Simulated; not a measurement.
# SiTe2 monolayer (2H) under uniaxial strain along a, the zigzag direction, with the width clamped, part 2 of 3

Wanted: the shifts of the zone-centre modes of SiTe2 monolayer (2H) with strain.

DFT PBE, scalar-relativistic, plane waves, PAW; PAW set soft_1.

So far: The starting structure; Bringing the structure to rest.

### 3. Tight relaxation

Phonons need small forces and stress, so the relaxation is finished with tight tolerances on 15×15×1 k points.

Contents of input.yaml:

```yaml
crystal:
  lattice:
    - [3.5834432558, 0.0, 0.0]
    - [-1.7917216279, 3.1033528925, 0.0]
    - [0.0, 0.0, 31.0]
  atoms:
    - { symbol: Si, position: [0.3333333333, 0.6666666667, 0.3225806452] }
    - { symbol: Te, position: [0.6666666667, 0.3333333333, 0.3838028986] }
    - { symbol: Te, position: [0.6666666667, 0.3333333333, 0.2613583917] }
  periodic: [true, true, false]
kpoints:
  mp_grid: { grid: [15, 15, 1] }
hamiltonian:
  xc: pbe
  pseudopotentials: { kind: paw, paw: { folder: soft_1 } }
scf:
  occupations: { method: methfessel_paxton, width: 0.2 }
output:
  forces: true
  stress: true
  eigenvalues: true
relax:
  adjacent_minimum: "off"
  f_tol: 0.001
  max_steps: 60
  cell: { stress_2d_tol: 0.002 }
```

The run is started by

```sh
dft run input.yaml --threads 4 --pin off --max-ram 16384MiB --backend cpu --events-out ev --progress --plain --runs-dir out
```

Numbers of over 12 decimals in the logs are rounded to 6 here.

What it wrote:

```text
[...]
Crystal: 3 atoms, lattice volume = 344.741 Å³
Basis set: ecut = 420 eV, 6625 PW (Γ), exchange–correlation on 48×48×432 points (8 copies of the dense FFT grid, shifted against one another)
Bands: 22, of which v1, the nominal top of the filled ones, is band 18 counted from 1 (17 counted from 0)
Symmetry: 12 space group operations
[...]
° read free of the cell's end (the report's vacuum.weakly_bound_levels)
--- Relaxed structure (5 steps of the walk, 5 accepted, 1 SCFs on fresh bases) ---
[...]
cell:  # Å, volume = 343.7028 Å³
    - [3.578041, 0, 0]
    - [-1.789021, 3.098675, 0]
    - [0, 0, 31.0]
  atoms:
    - { symbol: Si, position: [0.333333, 0.666667, 0.322581] }
    - { symbol: Te, position: [0.666667, 0.333333, 0.383986] }
    - { symbol: Te, position: [0.666667, 0.333333, 0.261175] }
[key lines of the parts left out:]
SCF converged after 8 iterations
Free energy (F): -14595.034107 eV
Fermi energy:    -4.843228 eV
P = ½ c Tr σ = 0.0002 N/m
```

Elapsed: 28 s, on 4 threads of Arm Neoverse V2, shared host; peak memory 0.68 GiB.

Step by step:

```csv
step,energy less that of the first step (eV),largest force component (eV/Å),volume (Å³)
1,0.0000,0.0212,344.74
2,-0.0002,0.0167,343.72
3,-0.0002,0.0021,343.79
4,-0.0002,0.0005,343.68
5,-0.0002,0.0000,343.70
6*,-0.0002,0.0000,343.70
```

Relaxation steps marked * repeat the geometry before them on a plane-wave basis chosen anew for their cell, so energy and pressure can jump there.

The run keeps the 12 symmetry operations that it works with, so distortions that break them were not tested.

```csv
cell as run,before,after,change
a (Å),3.583,3.578,-0.2 %
b (Å),3.583,3.578,-0.2 %
```

The relaxed structure:

```xyz
3
Lattice="3.5780 0.0000 0.0000 -1.7890 3.0987 0.0000 0.0000 0.0000 31.0000" Properties=species:S:1:pos:R:3
Si    0.0000    2.0658   10.0000
Te    1.7890    1.0329   11.9036
Te    1.7890    1.0329    8.0964
```

This step gave:

```
area per atom : 3.696 Å²
```

The largest force component left is 0.021 meV/Å, within the tolerances set.

### 4. Zone-centre response at rest

Phonons follow from the second derivative of the energy, found here by linear response.

The modes at rest are the reference of the series.

input.yaml, the sections that differ from step 3:

```yaml
crystal:
  lattice:
    - [3.57804124, 0.0, 0.0]
    - [-1.78902062, 3.0986746096, 0.0]
    - [0.0, 0.0, 31.0]
  atoms:
    - { symbol: Si, position: [0.3333333333, 0.6666666667, 0.3225806452] }
    - { symbol: Te, position: [0.6666666667, 0.3333333333, 0.3839858092] }
    - { symbol: Te, position: [0.6666666667, 0.3333333333, 0.2611754812] }
  periodic: [true, true, false]
output:
  eigenvalues: true
phonons:
  method: dfpt
# kpoints, hamiltonian, scf: as in step 3
# relax: removed
```

What it wrote:

```text
Warning: crystal.symmetry: narrowed to the stabiliser of the run's FFT grids — unitary ops 12 → 6. A phonons.method: dfpt run fills in the rows of the dynamical matrix that it does not solve by its symmetry operations, which is exact only for operations that map its FFT grids onto themselves: filled in by any other, the frequencies could depend on the order in which like atoms are typed, or, by more than the grids' own error, on where the crystal sits among the grids' points. Excluded: 6 operations. The run can therefore solve more perturbations, solve them on more k-points, or both, and cost more. [rest of the remark cut]
[...]
Crystal: 3 atoms, lattice volume = 343.703 Å³
Basis set: ecut = 420 eV, 6601 PW (Γ), exchange–correlation on 48×48×432 points (8 copies of the dense FFT grid, shifted against one another)
Bands: 22, of which v1, the nominal top of the filled ones, is band 18 counted from 1 (17 counted from 0)
Symmetry: 12 space group operations
k-points: 64 of 225 (irreducible under 2 space group operations, time reversal used)
[...]
SCF iter   9: F=-14595.034107 eV  HF=-14595.034107 eV  |F-HF|=8.75e-10  |Δ(HF+E_count)|=   2.31e-9  S|Δr|=    0.00e0  Δρ=5.43e-8  dr2=5.68e-12  ethr=1.00e-12  ⟨swp⟩=15.6  Hψ=13961  notcnv=0
SCF 1 converged in 9 iterations: F = -14595.034107 eV  dr2 = 5.68e-12
[...]
DFPT response loops at Γ: preconditioner auto → none (partly filled bands, converged f_vac=0.735); β = 0.50; Broyden in place of MSR1
SCF converged after 9 iterations
[...]
Free energy (F): -14595.034107 eV
[...]
Internal energy: -14595.031854 eV  (E = F + TS)
E sigma→0 (E₀):  -14595.033544 eV
Entropy (-TS):   -0.002253 eV (-0.751 meV/atom)
Fermi energy:    -4.843228 eV
[...]
--- Band table (eV; the first three rows and the last of 64) ---
  k-point 0: bands = [... 14 lower, -4.3059, -4.3059, -3.6383, -3.1487, -3.1487, -1.2932, -1.2932, -0.8375]
  k-point 1: bands = [... 14 lower, -5.0615, -4.4728, -3.6734, -3.3104, -3.2606, -1.4931 (-1.4931°), -1.1419, -0.6999]
  k-point 2: bands = [... 14 lower, -6.2684, -4.8625, -4.7742, -3.5490, -3.1710, -1.9085, -0.8392, -0.4659]
  k-point 63: bands = [... 14 lower, -8.8096, -8.2861, -6.6653, -5.8084, -4.7582, -2.6559, -0.7890, -0.6155]
  ° read free of the cell's end (the report's vacuum.weakly_bound_levels)
--- Phonons (Γ-DFPT): 6 representative perturbations + reference, on 64 of 225 k-points (Σ response iterations 22) ---
  ASR residual: 3.574e-5 → 0.000e0 eV/Å²; symmetrization residual: 8.362e-6 eV/Å²
  The last average, over the group as it would stand without the narrowing to the FFT grids, took up to 4.150e-6 eV/Å² of the zone centre's force constants
  ASR residual per site (eV/Å²): 2.38e-5 3.57e-5 2.43e-5
  Γ frequencies (cm⁻¹): 0.00 0.00 0.00 51.91 51.91 110.27 147.20 147.20 154.03
  non-analytic LO–TO correction: not included (Born effective charges unavailable; polar crystals: no LO–TO splitting at Γ)
```

The job ended after 70 s (4 threads; peak memory 1.8 GiB; 4.5 min of CPU time).

Numbers from this step:

```yaml
sum_rule_residual_before_enforcement: 3.57e-5 eV/Å²
point_group: -6m2
highest_optical_mode_at_the_zone_centre_no_lo_to_term: 154.0 cm⁻¹
lowest_optical_zone_centre_mode: 51.91 cm⁻¹
```

Patterns of degenerate modes are one choice out of their space. Modes at Γ, with each element's share of the kinetic energy:

```csv
mode,frequency (cm⁻¹),symmetry,Si %,Te %
1,0.0,acoustic,10,90
2,0.0,acoustic,10,90
3,0.0,acoustic,10,90
4,51.9,E'',0,100
5,51.9,E'',0,100
6,110.3,A1',0,100
7,147.2,E',90,10
8,147.2,E',90,10
9,154.0,A2'',90,10
```

Displacements in mode 4 (51.9 cm⁻¹), the largest set to 1:
```
Si1  0.00  0.00  0.00
Te2 -0.16  1.00  0.00
Te3  0.16 -1.00  0.00
```

Displacements in mode 9 (154.0 cm⁻¹), the largest set to 1:
```
Si1  0.00  0.00  1.00
Te2  0.00  0.00 -0.11
Te3  0.00  0.00 -0.11
```

Before it was imposed, the acoustic sum rule was missed by 3.6e-5 eV/Å². Small misses are needed for a sound result but don't prove that mesh and cutoff are converged. The lowest optical mode is real, 51.9 cm⁻¹.

### 5. Relaxation of a member: uniaxial strain of +5 % along a, the zigzag direction, with the width clamped

The cell takes a uniaxial strain of +5 % along a, the zigzag direction, with the width clamped. The cell is held, and the atoms relax in it.

input.yaml, the sections that differ from step 4:

```yaml
crystal:
  lattice:
    - [3.756943302, 0.0, 0.0]
    - [-1.878471651, 3.0986746096, 0.0]
    - [0.0, 0.0, 31.0]
  atoms:
    - { symbol: Si, position: [0.3301270734, 0.6602541468, 0.3225806452] }
    - { symbol: Te, position: [0.6682697966, 0.3365395933, 0.3833212737] }
    - { symbol: Te, position: [0.6682697966, 0.3365395933, 0.2618400167] }
  periodic: [true, true, false]
output:
  forces: true
  stress: true
  eigenvalues: true
relax:
  adjacent_minimum: "off"
  f_tol: 0.001
  max_steps: 60
# kpoints, hamiltonian, scf: as in step 4
# phonons: removed
```

What it wrote:

```text
[...]
--- Relaxed structure (5 steps of the walk, 5 accepted, 0 SCFs on fresh bases) ---
  F+E_penalty+E_count = -14594.99883150 eV   max|allowed force component| = 9.327e-5 eV/Å
  cell:  # Å, volume = 360.8879 Å³
    - [3.756943302, 0.0, 0.0]
    - [-1.878471651, 3.0986746096, 0.0]
    - [0.0, 0.0, 31.0]
  atoms:
    - { symbol: Si, position: [0.329710, 0.659421, 0.322581] }
    - { symbol: Te, position: [0.668478, 0.336956, 0.383130] }
    - { symbol: Te, position: [0.668478, 0.336956, 0.262031] }
[key lines of the parts left out:]
SCF converged after 4 iterations
Free energy (F): -14594.998832 eV
Fermi energy:    -5.055795 eV
P = ½ c Tr σ = -1.6972 N/m
```

Wall time 59 s (4 threads); peak memory 0.9 GiB.

Step by step:

```csv
step,energy less that of the first step (eV),largest force component (eV/Å)
1,0.0000,0.0346
2,-0.0001,0.0232
3,-0.0002,0.0041
4,-0.0002,0.0029
5,-0.0002,0.0001
```

The run keeps the 4 symmetry operations that it works with, so distortions that break them were not tested.

Final coordinates:

```
Si Te
1.0
     3.75694    0.00000    0.00000
    -1.87847    3.09867    0.00000
     0.00000    0.00000   31.00000
Si Te
1 2
Direct
  0.32971 0.65942 0.32258
  0.66848 0.33696 0.38313
  0.66848 0.33696 0.26203
```

Numbers from this step:

* area per atom: 3.881 Å²

The largest force component left is 0.091 meV/Å.

### 6. Modes of this member: uniaxial strain of +5 % along a, the zigzag direction, with the width clamped

The zone-centre modes follow for uniaxial strain of +5 % along a, the zigzag direction, with the width clamped.

input.yaml, the sections that differ from step 5:

```yaml
crystal:
  lattice:
    - [3.756943302, 0.0, 0.0]
    - [-1.878471651, 3.0986746096, 0.0]
    - [0.0, 0.0, 31.0]
  atoms:
    - { symbol: Si, position: [0.3297104574, 0.6594209148, 0.3225806452] }
    - { symbol: Te, position: [0.6684781047, 0.3369562093, 0.3831298234] }
    - { symbol: Te, position: [0.6684781047, 0.3369562093, 0.262031467] }
  periodic: [true, true, false]
output:
  eigenvalues: true
phonons:
  method: dfpt
# kpoints, hamiltonian, scf: as in step 5
# relax: removed
```

What it wrote:

```text
[...]
Crystal: 3 atoms, lattice volume = 360.888 Å³
Basis set: ecut = 420 eV, 6991 PW (Γ), exchange–correlation on 54×54×432 points (8 copies of the dense FFT grid, shifted against one another)
Bands: 22, of which v1, the nominal top of the filled ones, is band 18 counted from 1 (17 counted from 0)
Symmetry: 4 space group operations
k-points: 64 of 225 (irreducible under 2 space group operations, time reversal used)
[...]
SCF iter  11: F=-14594.998832 eV  HF=-14594.998832 eV  |F-HF|=2.73e-11  |Δ(HF+E_count)|=  1.49e-10  S|Δr|=    0.00e0  Δρ=1.19e-8  dr2=5.87e-13  ethr=1.00e-12  ⟨swp⟩=14.8  Hψ=10730  notcnv=0
SCF 1 converged in 11 iterations: F = -14594.998832 eV  dr2 = 5.87e-13
[...]
SCF converged after 11 iterations
[...]
Free energy (F): -14594.998832 eV
[...]
Internal energy: -14595.004616 eV  (E = F + TS)
E sigma→0 (E₀):  -14595.000278 eV
Entropy (-TS):   0.005784 eV (1.928 meV/atom)
Fermi energy:    -5.055798 eV
[...]
--- Band table (eV; the first three rows and the last of 64) ---
  k-point 0: bands = [... 14 lower, -5.0041, -4.5804, -3.9110, -3.7698, -3.4238, -1.8674 (-1.8674°), -1.5648, -1.0082]
  k-point 1: bands = [... 14 lower, -5.2920, -5.1692, -3.9009, -3.8823, -3.5566, -1.7780 (-1.7780°), -1.7126, -0.8378]
  k-point 2: bands = [... 14 lower, -6.4048, -5.5561, -4.9058, -4.1718, -3.4821, -2.0879, -1.3996, -0.6155]
  k-point 63: bands = [... 14 lower, -8.8111, -8.3329, -6.7374, -5.8223, -4.7444, -2.7046, -0.7982, -0.6377]
  ° read free of the cell's end (the report's vacuum.weakly_bound_levels)
[...]
ASR residual: 2.128e-5 → 0.000e0 eV/Å²; symmetrization residual: 7.072e-6 eV/Å²
[...]
ASR residual per site (eV/Å²): 2.13e-5 1.55e-5 9.42e-6
  Γ frequencies (cm⁻¹): 0.00 0.00 0.00 39.46 39.81 112.82 113.01 152.77 154.31
[...]
```

Run time: 2.1 min. Hardware: 4 threads; peak memory 1.9 GiB; 8 min of CPU time.

Numbers from this step:

```yaml
sum_rule_residual_before_enforcement: 2.13e-5 eV/Å²
point_group: mm2
highest_optical_mode_at_the_zone_centre_no_lo_to_term: 154.3 cm⁻¹
lowest_optical_zone_centre_mode: 39.46 cm⁻¹
```

Patterns of degenerate modes are one choice out of their space. Modes at Γ, with each element's share of the kinetic energy:

```csv
mode,frequency (cm⁻¹),symmetry,Si %,Te %
1,0.0,acoustic,10,90
2,0.0,acoustic,10,90
3,0.0,acoustic,10,90
4,39.5,B1,0,100
5,39.8,A2,0,100
6,112.8,A1,0,100
7,113.0,B1,90,10
8,152.8,B2,90,10
9,154.3,A1,90,10
```

The lowest optical mode is real, 39.5 cm⁻¹, and the highest lies at 154.3 cm⁻¹.

### 7. Relaxation of a member: uniaxial strain of -3 % along a, the zigzag direction, with the width clamped

The cell takes a uniaxial strain of -3 % along a, the zigzag direction, with the width clamped. The cell is held, and the atoms relax in it.

input.yaml, the sections that differ from step 6:

```yaml
crystal:
  lattice:
    - [3.4707000028, 0.0, 0.0]
    - [-1.7353500014, 3.0986746096, 0.0]
    - [0.0, 0.0, 31.0]
  atoms:
    - { symbol: Si, position: [0.3367535091, 0.6735070181, 0.3225806452] }
    - { symbol: Te, position: [0.6649565788, 0.3299131575, 0.3844441938] }
    - { symbol: Te, position: [0.6649565788, 0.3299131575, 0.2607170966] }
  periodic: [true, true, false]
output:
  forces: true
  stress: true
  eigenvalues: true
relax:
  adjacent_minimum: "off"
  f_tol: 0.001
  max_steps: 60
# kpoints, hamiltonian, scf: as in step 6
# phonons: removed
```

What it wrote:

```text
[...]
Crystal: 3 atoms, lattice volume = 333.392 Å³
Basis set: ecut = 420 eV, 6461 PW (Γ), exchange–correlation on 48×48×432 points (8 copies of the dense FFT grid, shifted against one another)
Bands: 22, of which v1, the nominal top of the filled ones, is band 18 counted from 1 (17 counted from 0)
Symmetry: 4 space group operations
[...]
--- Relaxed structure (5 steps of the walk, 5 accepted, 0 SCFs on fresh bases) ---
  F+E_penalty+E_count = -14595.02386720 eV   max|allowed force component| = 8.008e-5 eV/Å
  cell:  # Å, volume = 333.3917 Å³
    - [3.4707000028, 0.0, 0.0]
    - [-1.7353500014, 3.0986746096, 0.0]
    - [0.0, 0.0, 31.0]
  atoms:
    - { symbol: Si, position: [0.337859, 0.675718, 0.322581] }
    - { symbol: Te, position: [0.664404, 0.328808, 0.384617] }
    - { symbol: Te, position: [0.664404, 0.328808, 0.260544] }
[key lines of the parts left out:]
SCF converged after 5 iterations
Free energy (F): -14595.023867 eV
Fermi energy:    -4.686848 eV
P = ½ c Tr σ = 1.2134 N/m
```

Elapsed: 54 s, on 4 threads; peak memory 0.85 GiB; 3.5 min of CPU time.

(Part 2 of 3 ends here.)

[Logs are printed without paths, hosts, clocks, repeated set-up lines and the standing remarks that a program may print on its own settings, such as how far it seeks lower states.]

[Hosts, paths, dates, database ids (printed as entryN), source tags and the programs' standing remarks are cut or masked in the printed files.]
